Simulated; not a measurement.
In AlOs (CsCl type) the Os atom of the primitive cell, with all its periodic images, is moved by 0.02 Å along x.

```yaml
crystal:
  lattice:
    - [3.02000, 0.00000, 0.00000]
    - [0.00000, 3.02000, 0.00000]
    - [0.00000, 0.00000, 3.02000]
  atoms:
    - { symbol: Os, position: [0.00662, 0.00000, 0.00000] }
    - { symbol: Al, position: [0.50000, 0.50000, 0.50000] }
```
Lattice in Å, positions in fractions of it.

The calculation used PBE, all-electron LAPW, scalar-relativistic with a first-order correction to Dirac's equation for the inner shells Os 4p, Os 4d and those below them, point nucleus in a development build.

k-mesh 8×8×8 Γ-centred; Fermi–Dirac smearing of 0.1 eV; no spin polarisation; no spin–orbit coupling.

Problem. What force results, and what does it mean for the zone-centre vibration?

Solution. The force on it along the displacement is -0.1708 eV/Å, a force constant of 8.54 eV/Å². With the reduced mass of 23.63 u the zone-centre optical mode lies at 313 cm⁻¹ (9.40 THz) in this finite-step estimate.

| atom | Fx (eV/Å) | Fy (eV/Å) | Fz (eV/Å) |
| --- | --- | --- | --- |
| Os1 | -0.1708 | 0.0000 | 0.0000 |
| Al2 | 0.1708 | 0.0000 | 0.0000 |

The k-mesh is modest, so these values aren't fully converged in k.
